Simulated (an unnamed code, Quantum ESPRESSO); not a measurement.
# Cl-SiC-Cl chair, 1 layer in a field-effect set-up, part 3 of 7

How rigid are the bands of Cl-SiC-Cl chair, 1 layer under field-effect doping?

Quantum ESPRESSO 7.5; plane-wave DFT, PBE, GBRV ultrasoft pseudopotentials; geometry by the unnamed code with PAW datasets.

So far. Step 3 (Self-consistent run: neutral sheet, no gate): The run needed 19 iterations to bring the estimated error under 1e-07 Ry.

## 6. Band structure: neutral sheet, no gate

A bands run reads the converged density and follows the path given under K_POINTS.

File g0.bands.in:

```
&control
  prefix = 'g0.bands'
  outdir = './out'
  pseudo_dir = './pseudo'
  calculation = 'bands'
  tefield = .true.
  dipfield = .true.
/
&system
  ibrav = 0
  nat = 4
  ntyp = 3
  ecutwfc = 40
  ecutrho = 200
  occupations = 'smearing'
  smearing = 'fd'
  degauss = 0.004
  edir = 3
  emaxpos = 0.206593
  eopreg = 0.01
  eamp = 0.0
  nbnd = 17
/
&electrons
  conv_thr = 1e-07
  mixing_beta = 0.4
  electron_maxstep = 120
  mixing_mode = 'local-TF'
/
ATOMIC_SPECIES
  Cl  35.4500  cl_pbe_v1.4.uspp.F.UPF
  C   12.0110  c_pbe_v1.2.uspp.F.UPF
  Si  28.0850  si_pbe_v1.uspp.F.UPF
CELL_PARAMETERS angstrom
  3.27585112928460 -0.00000000000000 -0.00000000000000
  -1.63792556464230 2.83697029697641 0.00000000000000
  -0.00000000000000 0.00000000000000 26.53333333330000
ATOMIC_POSITIONS crystal
  Cl  0.666666666667 0.333333333333 0.415211148167
  C   0.666666666667 0.333333333333 0.484395111038
  Si  0.333333333333 0.666666666667 0.505040320801
  Cl  0.333333333333 0.666666666667 0.582162465293
K_POINTS crystal_b
4
  0.0000000000 0.0000000000 0.0000000000 14
  0.5000000000 0.0000000000 0.0000000000 14
  0.3333333333 0.3333333333 0.0000000000 14
  0.0000000000 0.0000000000 0.0000000000 1
```

On the command line:

```console
$ cp -r out/g0.save out/g0.bands.save
$ cp out/g0.xml out/g0.bands.xml
$ OMP_NUM_THREADS=1 mpirun -n 4 pw.x -nk 4 -in g0.bands.in > g0.bands.out
```

What it wrote:

```text
[banner, memory and clock lines left out]
Program PWSCF v.7.5 starts

          URL

     Presently no symmetry can be used with electric field

     Atomic positions and unit cell read from directory:
     ./out/g0.bands.save/

     G-vector sticks info

     bravais-lattice index     =            0
     lattice parameter (alat)  =       6.1905  a.u.
     unit-cell volume          =    1664.0538 (a.u.)^3
     number of atoms/cell      =            4
     number of atomic types    =            3
     number of electrons       =        22.00
     number of Kohn-Sham states=           17
     kinetic-energy cutoff     =      40.0000  Ry
     charge density cutoff     =     200.0000  Ry
     Exchange-correlation= SLA  PW   PBE  PBE
                           (   1   4   3   4   0   0   0)

     celldm(1)=   6.190461  celldm(2)=   0.000000  celldm(3)=   0.000000
     celldm(4)=   0.000000  celldm(5)=   0.000000  celldm(6)=   0.000000

     crystal axes: (cart. coord. in units of alat)
               a(1) = (   1.000000  -0.000000  -0.000000 )
               a(2) = (  -0.500000   0.866025   0.000000 )
               a(3) = (  -0.000000   0.000000   8.099676 )

     reciprocal axes: (cart. coord. in units 2 pi/alat)
               b(1) = (  1.000000  0.577350  0.000000 )
               b(2) = (  0.000000  1.154701  0.000000 )
               b(3) = (  0.000000  0.000000  0.123462 )

     PseudoPot. # 1 for Cl read from file:
     ./pseudo/cl_pbe_v1.4.uspp.F.UPF
     Pseudo is Ultrasoft + core correction, Zval =  7.0
     Generated by new atomic code, or converted to UPF format
     Using radial grid of  909 points,  6 beta functions with:
                l(1) =   0
                l(2) =   0
                l(3) =   1
                l(4) =   1
                l(5) =   2
                l(6) =   2
     Q(r) pseudized with  8 coefficients,  rinner =    1.300   1.300   1.300
                                                       1.300   1.300

     PseudoPot. # 2 for C  read from file:
     ./pseudo/c_pbe_v1.2.uspp.F.UPF
     Pseudo is Ultrasoft + core correction, Zval =  4.0
     Generated by new atomic code, or converted to UPF format
     Using radial grid of  721 points,  4 beta functions with:
                l(1) =   0
                l(2) =   0
                l(3) =   1
                l(4) =   1
     Q(r) pseudized with  8 coefficients,  rinner =    1.100   1.100   1.100

     PseudoPot. # 3 for Si read from file:
     ./pseudo/si_pbe_v1.uspp.F.UPF
     Pseudo is Ultrasoft + core correction, Zval =  4.0
     Generated by new atomic code, or converted to UPF format
     Using radial grid of  899 points,  6 beta functions with:
                l(1) =   0
                l(2) =   0
                l(3) =   1
                l(4) =   1
                l(5) =   2
                l(6) =   2
     Q(r) pseudized with  8 coefficients,  rinner =    0.900   0.900   0.900
                                                       0.900   0.900

     atomic species   valence    mass     pseudopotential
     Cl                7.00    35.45000     Cl( 1.00)
     C                 4.00    12.01100     C ( 1.00)
     Si                4.00    28.08500     Si( 1.00)

     No symmetry found

   Cartesian axes

     site n.     atom                  positions (alat units)
         1        Cl     tau(   1) = (   0.5000000   0.2886751   3.3630758  )
         2        C      tau(   2) = (   0.5000000   0.2886751   3.9234435  )
         3        Si     tau(   3) = (  -0.0000000   0.5773503   4.0906631  )
         4        Cl     tau(   4) = (  -0.0000000   0.5773503   4.7153274  )

     number of k points=    43  Fermi-Dirac smearing, width (Ry)=  0.0040
                       cart. coord. in units 2pi/alat
        k(    1) = (   0.0000000   0.0000000   0.0000000), wk =   0.0465116
        k(    2) = (   0.0357143   0.0206197   0.0000000), wk =   0.0465116
        k(    3) = (   0.0714286   0.0412393   0.0000000), wk =   0.0465116
        k(    4) = (   0.1071429   0.0618590   0.0000000), wk =   0.0465116
        k(    5) = (   0.1428571   0.0824786   0.0000000), wk =   0.0465116
        k(    6) = (   0.1785714   0.1030983   0.0000000), wk =   0.0465116
        k(    7) = (   0.2142857   0.1237179   0.0000000), wk =   0.0465116
        k(    8) = (   0.2500000   0.1443376   0.0000000), wk =   0.0465116
        k(    9) = (   0.2857143   0.1649572   0.0000000), wk =   0.0465116
        k(   10) = (   0.3214286   0.1855769   0.0000000), wk =   0.0465116
        k(   11) = (   0.3571429   0.2061965   0.0000000), wk =   0.0465116
        k(   12) = (   0.3928571   0.2268162   0.0000000), wk =   0.0465116
        k(   13) = (   0.4285714   0.2474358   0.0000000), wk =   0.0465116
        k(   14) = (   0.4642857   0.2680555   0.0000000), wk =   0.0465116
        k(   15) = (   0.5000000   0.2886751   0.0000000), wk =   0.0465116
        k(   16) = (   0.4880952   0.3092948   0.0000000), wk =   0.0465116
        k(   17) = (   0.4761905   0.3299144   0.0000000), wk =   0.0465116
        k(   18) = (   0.4642857   0.3505341   0.0000000), wk =   0.0465116
        k(   19) = (   0.4523810   0.3711537   0.0000000), wk =   0.0465116
        k(   20) = (   0.4404762   0.3917734   0.0000000), wk =   0.0465116
        k(   21) = (   0.4285714   0.4123930   0.0000000), wk =   0.0465116
        k(   22) = (   0.4166667   0.4330127   0.0000000), wk =   0.0465116
        k(   23) = (   0.4047619   0.4536324   0.0000000), wk =   0.0465116
        k(   24) = (   0.3928571   0.4742520   0.0000000), wk =   0.0465116
        k(   25) = (   0.3809524   0.4948717   0.0000000), wk =   0.0465116
        k(   26) = (   0.3690476   0.5154913   0.0000000), wk =   0.0465116
        k(   27) = (   0.3571429   0.5361110   0.0000000), wk =   0.0465116
        k(   28) = (   0.3452381   0.5567306   0.0000000), wk =   0.0465116
        k(   29) = (   0.3333333   0.5773503   0.0000000), wk =   0.0465116
        k(   30) = (   0.3095238   0.5361110   0.0000000), wk =   0.0465116
        k(   31) = (   0.2857143   0.4948717   0.0000000), wk =   0.0465116
        k(   32) = (   0.2619048   0.4536324   0.0000000), wk =   0.0465116
        k(   33) = (   0.2380952   0.4123930   0.0000000), wk =   0.0465116
        k(   34) = (   0.2142857   0.3711537   0.0000000), wk =   0.0465116
        k(   35) = (   0.1904762   0.3299144   0.0000000), wk =   0.0465116
        k(   36) = (   0.1666667   0.2886751   0.0000000), wk =   0.0465116
        k(   37) = (   0.1428571   0.2474358   0.0000000), wk =   0.0465116
        k(   38) = (   0.1190476   0.2061965   0.0000000), wk =   0.0465116
[...]
-4.4525  -4.2088  -2.9853   0.3483   1.0588   2.8255   3.6904   3.9634
     4.0345

          k = 0.2857 0.1650 0.0000 (  7115 PWs)   bands (ev):

   -18.9576 -18.1728 -14.2602  -9.5854  -8.1464  -7.0530  -6.2773  -5.6836
    -4.7875  -4.2878  -3.0687   0.2844   1.0420   2.7881   3.9547   4.2798
     4.3980

          k = 0.3214 0.1856 0.0000 (  7125 PWs)   bands (ev):

   -18.8414 -18.0881 -14.0679  -9.8576  -8.2644  -7.1616  -6.3994  -5.8968
    -5.0837  -4.3614  -3.1454   0.1734   1.0678   2.7015   4.1421   4.6302
     4.7316

          k = 0.3571 0.2062 0.0000 (  7129 PWs)   bands (ev):

   -18.7327 -18.0099 -13.8679 -10.1929  -8.2917  -7.2799  -6.5044  -6.0696
    -5.3295  -4.4262  -3.2123   0.0541   1.1046   2.5963   4.2423   4.9600
     5.1082

          k = 0.3929 0.2268 0.0000 (  7121 PWs)   bands (ev):

   -18.6383 -17.9429 -13.6702 -10.5297  -8.2813  -7.3907  -6.5890  -6.2056
    -5.5183  -4.4794  -3.2669  -0.0503   1.1333   2.4984   4.2789   5.2464
     5.5555

          k = 0.4286 0.2474 0.0000 (  7122 PWs)   bands (ev):

   -18.5649 -17.8915 -13.4923 -10.8211  -8.2638  -7.4781  -6.6511  -6.3055
    -5.6499  -4.5189  -3.3072  -0.1291   1.1488   2.4237   4.2859   5.4961
     5.5942

          k = 0.4643 0.2681 0.0000 (  7118 PWs)   bands (ev):

   -18.5183 -17.8592 -13.3618 -11.0242  -8.2518  -7.5325  -6.6889  -6.3667
    -5.7272  -4.5432  -3.3320  -0.1777   1.1544   2.3784   4.2842   5.6112
     5.6787

          k = 0.5000 0.2887 0.0000 (  7104 PWs)   bands (ev):

   -18.5022 -17.8481 -13.3127 -11.0983  -8.2479  -7.5508  -6.7016  -6.3874
    -5.7526  -4.5514  -3.3403  -0.1940   1.1554   2.3635   4.2829   5.6158
     5.7465

          k = 0.4881 0.3093 0.0000 (  7116 PWs)   bands (ev):

   -18.5008 -17.8470 -13.3094 -11.0944  -8.2470  -7.5487  -6.7300  -6.3844
    -5.7500  -4.5658  -3.3589  -0.1513   1.1590   2.3696   4.2796   5.6054
     5.7658

          k = 0.4762 0.3299 0.0000 (  7132 PWs)   bands (ev):

   -18.4964 -17.8435 -13.2998 -11.0828  -8.2447  -7.5428  -6.8104  -6.3772
    -5.7423  -4.6079  -3.4133  -0.0269   1.1699   2.3880   4.2665   5.5817
     5.8220

          k = 0.4643 0.3505 0.0000 (  7122 PWs)   bands (ev):

   -18.4894 -17.8378 -13.2841 -11.0638  -8.2423  -7.5340  -6.9317  -6.3685
    -5.7295  -4.6750  -3.4995   0.1693   1.1882   2.4187   4.2360   5.5579
     5.9135

          k = 0.4524 0.3712 0.0000 (  7132 PWs)   bands (ev):

   -18.4798 -17.8302 -13.2624 -11.0379  -8.2422  -7.5252  -7.0787  -6.3594
    -5.7118  -4.7625  -3.6119   0.4225   1.2149   2.4616   4.1809   5.5439
     6.0387

          k = 0.4405 0.3918 0.0000 (  7134 PWs)   bands (ev):

   -18.4681 -17.8209 -13.2354 -11.0059  -8.2492  -7.5243  -7.2292  -6.3505
    -5.6896  -4.8645  -3.7450   0.7125   1.2542   2.5176   4.0996   5.5431
     6.1894

          k = 0.4286 0.4124 0.0000 (  7122 PWs)   bands (ev):

   -18.4546 -17.8102 -13.2036 -10.9691  -8.2714  -7.5563  -7.3406  -6.3421
    -5.6640  -4.9740  -3.8928   1.0004   1.3268   2.5884   3.9981   5.5529
     6.3334

          k = 0.4167 0.4330 0.0000 (  7128 PWs)   bands (ev):

   -18.4400 -17.7987 -13.1679 -10.9290  -8.3211  -7.6376  -7.3767  -6.3347
    -5.6373  -5.0822  -4.0499   1.1876   1.5099   2.6771   3.8890   5.5676
     6.4026

          k = 0.4048 0.4536 0.0000 (  7116 PWs)   bands (ev):

   -18.4248 -17.7867 -13.1294 -10.8876  -8.4080  -7.7148  -7.3737  -6.3287
    -5.6150  -5.1773  -4.2112   1.2651   1.7854   2.7855   3.7924   5.5805
     6.4112

          k = 0.3929 0.4743 0.0000 (  7094 PWs)   bands (ev):

   -18.4097 -17.7749 -13.0897 -10.8477  -8.5263  -7.7580  -7.3615  -6.3242
    -5.6074  -5.2429  -4.3717   1.3125   2.0432   2.9018   3.7432   5.5850
     6.3750

          k = 0.3810 0.4949 0.0000 (  7090 PWs)   bands (ev):

   -18.3954 -17.7639 -13.0507 -10.8123  -8.6560  -7.7721  -7.3496  -6.3215
    -5.6248  -5.2633  -4.5269   1.3505   2.2429   2.9800   3.7949   5.5772
     6.3114

          k = 0.3690 0.5155 0.0000 (  7094 PWs)   bands (ev):

   -18.3829 -17.7542 -13.0145 -10.7845  -8.7757  -7.7695  -7.3416  -6.3203
    -5.6610  -5.2404  -4.6724   1.3819   2.3831   2.9851   3.9600   5.5586
     6.2443

          k = 0.3571 0.5361 0.0000 (  7100 PWs)   bands (ev):

   -18.3729 -17.7466 -12.9843 -10.7667  -8.8697  -7.7599  -7.3385  -6.3202
    -5.6979  -5.1901  -4.8037   1.4063   2.4755   2.9489   4.1621   5.5411
     6.1918

          k = 0.3452 0.5567 0.0000 (  7100 PWs)   bands (ev):

   -18.3662 -17.7416 -12.9635 -10.7589  -8.9284  -7.7502  -7.3392  -6.3207
    -5.7230  -5.1269  -4.9137   1.4220   2.5269   2.9140   4.3113   5.5398
     6.1635

          k = 0.3333 0.5774 0.0000 (  7104 PWs)   bands (ev):

   -18.3638 -17.7398 -12.9557 -10.7576  -8.9479  -7.7460  -7.3404  -6.3211
    -5.7316  -5.0843  -4.9719   1.4275   2.5418   2.9017   4.3611   5.5467
     6.1580

          k = 0.3095 0.5361 0.0000 (  7098 PWs)   bands (ev):

   -18.3749 -17.7479 -12.9929 -10.7468  -8.8772  -7.7677  -7.3278  -6.3167
    -5.7028  -5.1648  -4.8273   1.4045   2.5159   2.9263   4.2306   5.4716
     6.1175

          k = 0.2857 0.4949 0.0000 (  7094 PWs)   bands (ev):

   -18.4109 -17.7743 -13.1108 -10.6771  -8.6947  -7.8287  -7.2813  -6.2926
    -5.6414  -5.1784  -4.6153   1.3397   2.4918   2.9399   3.9942   5.2607
     5.9795

          k = 0.2619 0.4536 0.0000 (  7094 PWs)   bands (ev):

   -18.4746 -17.8204 -13.2979 -10.5225  -8.4428  -7.9083  -7.2019  -6.2315
    -5.5736  -5.0850  -4.3833   1.2453   2.4797   2.9027   3.7659   5.0062
     5.8000

          k = 0.2381 0.4124 0.0000 (  7098 PWs)   bands (ev):

   -18.5650 -17.8857 -13.5266 -10.2927  -8.1543  -7.9845  -7.0922  -6.1218
    -5.4866  -4.9186  -4.1399   1.1315   2.4439   2.8403   3.5542   4.7993
     5.5405

          k = 0.2143 0.3712 0.0000 (  7114 PWs)   bands (ev):

   -18.6782 -17.9674 -13.7710 -10.0159  -8.0492  -7.8398  -6.9547  -5.9623
    -5.3556  -4.7174  -3.8925   1.0036   2.3474   2.8108   3.3293   4.6624
     5.1763

          k = 0.1905 0.3299 0.0000 (  7120 PWs)   bands (ev):

   -18.8074 -18.0615 -14.0130  -9.7351  -8.0495  -7.5401  -6.7929  -5.7595
    -5.1638  -4.5043  -3.6482   0.8648   2.2101   2.7968   3.1082   4.4879
     4.7309

          k = 0.1667 0.2887 0.0000 (  7108 PWs)   bands (ev):

   -18.9448 -18.1625 -14.2416  -9.5110  -7.9409  -7.2742  -6.6046  -5.5214
    -4.9093  -4.2893  -3.4142   0.7187   2.0655   2.6877   2.9934   4.1908
     4.3106

          k = 0.1429 0.2474 0.0000 (  7096 PWs)   bands (ev):

   -19.0819 -18.2644 -14.4495  -9.3937  -7.6777  -7.0771  -6.3798  -5.2539
    -4.6138  -4.0691  -3.1975   0.5681   1.9072   2.5201   2.9586   3.8601
     3.9499

          k = 0.1190 0.2062 0.0000 (  7078 PWs)   bands (ev):

   -19.2111 -18.3615 -14.6320  -9.3725  -7.2788  -6.9575  -6.1283  -4.9621
    -4.3290  -3.8189  -3.0053   0.4143   1.6946   2.4340   2.8978   3.5601
     3.6452

          k = 0.0952 0.1650 0.0000 (  7081 PWs)   bands (ev):

   -19.3257 -18.4485 -14.7856  -9.4023  -6.9037  -6.7946  -5.8858  -4.6557
    -4.1137  -3.5114  -2.8440   0.2562   1.4140   2.4551   2.8066   3.3112
     3.3932

          k = 0.0714 0.1237 0.0000 (  7103 PWs)   bands (ev):

   -19.4203 -18.5209 -14.9075  -9.4481  -6.8705  -6.3076  -5.6841  -4.3536
    -3.9755  -3.1731  -2.7186   0.0895   1.0984   2.5101   2.7528   3.1192
     3.1948

          k = 0.0476 0.0825 0.0000 (  7133 PWs)   bands (ev):

   -19.4906 -18.5751 -14.9960  -9.4904  -6.8589  -5.8640  -5.5388  -4.0884
    -3.8924  -2.8651  -2.6315  -0.0877   0.8079   2.4835   2.8193   2.9977
     3.0516

          k = 0.0238 0.0412 0.0000 (  7139 PWs)   bands (ev):

   -19.5340 -18.6087 -15.0496  -9.5190  -6.8555  -5.5435  -5.4527  -3.9027
    -3.8487  -2.6461  -2.5816  -0.2485   0.6115   2.4334   2.8417   2.9648
     3.0138

          k = 0.0000 0.0000 0.0000 (  7085 PWs)   bands (ev):

   -19.5486 -18.6201 -15.0676  -9.5290  -6.8548  -5.4244  -5.4244  -3.8354
    -3.8354  -2.5657  -2.5657  -0.3182   0.5445   2.4136   2.8250   2.9358
     3.0560

     XML data file, pseudopotentials, collected wavefunctions

[key lines of the parts left out:]
Dipole field         -0.0001 Ry au,
```

Read from the output:

* valence top, on the run's zero: -2.566 eV
* conduction bottom, on the run's zero: -0.3182 eV
* gap by band count: 2.247 eV

Band numbers count within the set of bands kept for display. Electronic bands along the path, in eV, zero at the highest filled level of the SCF mesh; v1 is the highest filled band, c1 the lowest empty one:

```tsv
point	v4	v3	v2	v1	c1	c2	c3	c4
Γ	-1.27	-1.27	0.00	0.00	2.25	3.11	4.98	5.39
halfway	-2.87	-1.89	-1.64	-0.42	2.91	3.62	5.39	6.25
M	-3.82	-3.19	-1.99	-0.78	2.37	3.72	4.93	6.85
halfway	-3.77	-3.07	-2.52	-1.49	3.75	4.07	5.24	6.45
K	-3.76	-3.17	-2.52	-2.41	3.99	5.11	5.47	6.92
halfway	-2.96	-2.35	-1.73	-0.85	3.28	4.63	5.25	5.56
Γ	-1.27	-1.27	0.00	0.00	2.25	3.11	4.98	5.39
```

Along this path the valence top lies at Γ and the conduction bottom at Γ.

(Part 3 of 7 ends here.)

[Logs are printed without paths, hosts, clocks, repeated set-up lines and the standing remarks that a program may print on its own settings, such as how far it seeks lower states.]

[Hosts, paths, dates, database ids (printed as entryN), source tags and the programs' standing remarks are cut or masked in the printed files.]

[Maps of the electrostatic potential energy from the unnamed code leave out the sawtooth potential of an applied field or a dipole correction, so their vacuum need not be flat; planar profiles and work functions include it.]
